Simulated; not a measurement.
What a trial cell of ZnWO₄ relaxes into

Theory: DFT PBE, scalar-relativistic, plane waves, PAW. Cutoff 420 eV, Γ-centred k mesh, Gaussian smearing, no spin polarisation in the final step.

This is the end of a relaxation of cell and atoms.

```xyz
6
Lattice="0.0000 3.0868 3.0868 3.0868 0.0000 3.0868 3.0868 3.0868 0.0000" Properties=species:S:1:pos:R:3 pbc="T T T"
Zn    0.0000    0.0000    0.0000
W     1.5434    1.5434    1.5434
O     3.8558    3.8558    3.8558
O     3.8558    2.3179    2.3179
O     2.3179    2.3179    3.8558
O     2.3179    3.8558    2.3179
```

The zero of energy is the elements' standard structures at the same level (O₂ as a molecule); no fitted shifts are applied.

Task: What space group does it have?

Result: F-43m (No. 216). Conventional cell: a = 6.174 Å. Around Zn lie 12 O at 2.56 Å and 4 W at 2.67 Å; around W lie 12 O at 2.56 Å and 4 Zn at 2.67 Å; O is coordinated by 6 O at 2.17–2.19 Å, 3 W at 2.56 Å and 3 Zn at 2.56 Å.

Task: How far does it lie from the elements in energy?

Result: 1.16 eV/atom.

Task: Is it a metal?

Result: Yes, bands cross the Fermi level on the 10×10×10 mesh.

The final run used a 10×10×10 mesh on its 6-atom cell and 0.10 eV smearing. The k mesh leaves about 4 meV/atom of noise in metals. Spin–orbit coupling is left out. The cell came from a trial start, so ZnWO₄ may not exist in this structure.

Cost: 4 runs of about 0.89 core-minutes in all, on Arm Neoverse V1 (shared hosts).